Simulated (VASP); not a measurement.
A run of VASP 6.6.1 is set up as follows.

Contents of INCAR:

```
SYSTEM = BaS
PREC = Accurate
ENCUT = 520
EDIFF = 1E-6
ISMEAR = 0
SIGMA = 0.03
LREAL = .FALSE.
LASPH = .TRUE.
NELM = 80
ALGO = Fast
ISIF = 2
LWAVE = .FALSE.
LCHARG = .TRUE.
LDIPOL = .TRUE.
IDIPOL = 3
DIPOL = 0.5 0.5 0.500
GGA = PE
IVDW = 12
LVHAR = .TRUE.
LVACPOTAV = .TRUE.
KPAR = 4
```

Contents of KPOINTS:

```
regular mesh
0
G
  6 6 1
  0 0 0
```

File POSCAR:

```
BaS                                     
1.0
    4.5175920900      0.0000000000      0.0000000000
    0.0000000000      4.5175920900      0.0000000000
    0.0000000000      0.0000000000     29.9721000000
  Ba              S             
     6     6
Direct
     1.0000000000000000    0.0000000000000000    0.2345687128322051
     0.5000000000000000    0.5000000000000000    0.3395791162289187
     0.0000000000000000    0.0000000000000000    0.4464608195617379
     0.5000000000000000    0.5000000000000000    0.5535391804382622
     1.0000000000000000    0.0000000000000000    0.6604208837710812
     0.5000000000000000    0.5000000000000000    0.7654312871677950
     0.5000000000000000    0.5000000000000000    0.2344752373862309
     1.0000000000000000    1.0000000000000000    0.3390732801119404
     0.5000000000000000    0.5000000000000000    0.4467826559912337
     1.0000000000000000    0.0000000000000000    0.5532173440087663
     0.5000000000000000    0.5000000000000000    0.6609267198880596
     0.0000000000000000    0.0000000000000000    0.7655247626137691
```

Potentials or basis: VASP PAW PBE potentials, release 64 (Ba_sv, S).

Run with:

```bash
$ cat potpaw_PBE.64/Ba_sv/POTCAR potpaw_PBE.64/S/POTCAR > POTCAR
$ mpirun -np 4 vasp_std > vasp.out
```

Question: What does it give for the dispersion energy per atom?

Answer: -0.241 eV.

Question: Estimate the ionisation potential of the upper face.

Answer: 4.17 eV.

Question: Predict the largest force.

Answer: 0.009 eV/Å.

Question: What does it give for the band gap on the k mesh?

Answer: 1.99 eV, direct.

Forces on the atoms (eV/Å):
```
Ba   0.000  0.000  0.008
Ba   0.000  0.000  0.004
Ba   0.000  0.000  0.007
Ba   0.000  0.000 -0.007
Ba   0.000  0.000 -0.004
Ba   0.000  0.000 -0.008
S    0.000  0.000  0.003
S    0.000  0.000  0.009
S    0.000  0.000  0.008
S    0.000  0.000 -0.008
S    0.000  0.000 -0.009
S    0.000  0.000 -0.003
```

Caveat: spin-orbit coupling is left out, which moves the levels of the heavy elements. PBE gaps usually lie below the measured ones, often by a third to a half.

Time and hardware: the VASP run behind this took 3.3 min on 4 MPI ranks of AMD EPYC 9R14 (Zen 4). The host was shared with other jobs.
